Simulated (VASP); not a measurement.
# VASP 6.6.1 run: BeSe

INCAR

```
ISMEAR = -1
ENCUT = 80
LCHARG = .FALSE.
LASPH = .TRUE.
NBANDS = 11
EDIFF = 1E-7
NELM = 50
EDIFFG = -5E-3
GGA = PE
LWAVE = .FALSE.
NSW = 30
SIGMA = 0.02
LREAL = .FALSE.
ISIF = 3
IBRION = 2
PREC = Accurate
```

KPOINTS

```
KPOINTS created by Atomic Simulation Environment
0
Gamma
8 8 8
0 0 0
```

POSCAR

```
Be Se
 1.0000000000000000
     0.0000000000000000    2.3923085754000000    2.3923085754000000
     2.3923085754000000    0.0000000000000000    2.3923085754000000
     2.3923085754000000    2.3923085754000000    0.0000000000000000
 Be  Se
   1   1
Cartesian
  0.0000000000000000  0.0000000000000000  0.0000000000000000
  1.1961542877000000  1.1961542877000000  1.1961542877000000
```

The recommended PBE PAW datasets give the neutral cell 8 valence electrons.

Command

```
mpirun -np 1 vasp_std
```

OSZICAR

```
N       E                     dE             d eps       ncg     rms          rms(c)
DAV:   1    -0.244030319257E+01   -0.24403E+01   -0.13060E+03   755   0.138E+02
DAV:   2    -0.799771459842E+01   -0.55574E+01   -0.54936E+01   774   0.385E+01
DAV:   3    -0.803084767507E+01   -0.33133E-01   -0.33131E-01   736   0.273E+00
DAV:   4    -0.803085554961E+01   -0.78745E-05   -0.78745E-05   734   0.462E-02
DAV:   5    -0.803085555265E+01   -0.30387E-08   -0.30444E-08   728   0.786E-04    0.254E+01
DAV:   6    -0.791698896656E+01    0.11387E+00   -0.15156E-01   707   0.147E+00    0.149E+01
DAV:   7    -0.788502048805E+01    0.31968E-01   -0.16238E-01   737   0.156E+00    0.762E-01
DAV:   8    -0.788238313346E+01    0.26374E-02   -0.10924E-02   692   0.428E-01    0.434E-02
DAV:   9    -0.788252474729E+01   -0.14161E-03   -0.23347E-04   734   0.816E-02    0.465E-02
DAV:  10    -0.788256273032E+01   -0.37983E-04   -0.52765E-05   686   0.336E-02    0.311E-02
...
   5 F= -.79065361E+01 E0= -.79065361E+01  d E =0.165305E-05
       N       E                     dE             d eps       ncg     rms          rms(c)
DAV:   1    -0.790654069871E+01   -0.46734E-05   -0.51067E-05   704   0.305E-02    0.843E-03
DAV:   2    -0.790654448376E+01   -0.37850E-05   -0.23047E-06   698   0.635E-03    0.465E-03
DAV:   3    -0.790654056271E+01    0.39210E-05   -0.13668E-06   701   0.487E-03    0.494E-03
DAV:   4    -0.790653966034E+01    0.90238E-06   -0.39516E-08   319   0.890E-04    0.171E-03
DAV:   5    -0.790653906600E+01    0.59434E-06   -0.80931E-09   319   0.365E-04    0.382E-04
DAV:   6    -0.790653892058E+01    0.14542E-06   -0.26561E-10   319   0.856E-05    0.136E-04
DAV:   7    -0.790653889508E+01    0.25507E-07   -0.18348E-11   319   0.197E-05
   6 F= -.79065389E+01 E0= -.79065389E+01  d E =-.117667E-05
```

It converged. Results: relaxed cell vector lengths 3.341, 3.341, 3.341 Å; relaxed cell volume 26.36 Å³.

| ionic step | ΔE (meV/atom) | volume (Å³) | largest force (eV/Å) | pressure (GPa) | electronic steps |
| --- | --- | --- | --- | --- | --- |
| 1 | 0.0 | 27.38 | 0.000 | -7.31 | 14 |
| 2 | 12.6 | 24.98 | 0.000 | 11.87 | 10 |
| 3 | -12.0 | 26.37 | 0.000 | -0.09 | 9 |
| 4 | -12.0 | 26.35 | 0.000 | 0.06 | 7 |
| 5 | -12.0 | 26.37 | 0.000 | -0.07 | 7 |
| 6 | -12.0 | 26.36 | 0.000 | 0.01 | 7 |

Q: Find the fault in these files.

A: Cutoff far too low. On sound settings the PBE relaxation ends at 34.78 Å³.

The VASP run behind this (2 atoms in its input) needed 8.8 s of wall time on one MPI rank of Intel Xeon Platinum 8488C. The host was shared with other jobs, which can slow a run.
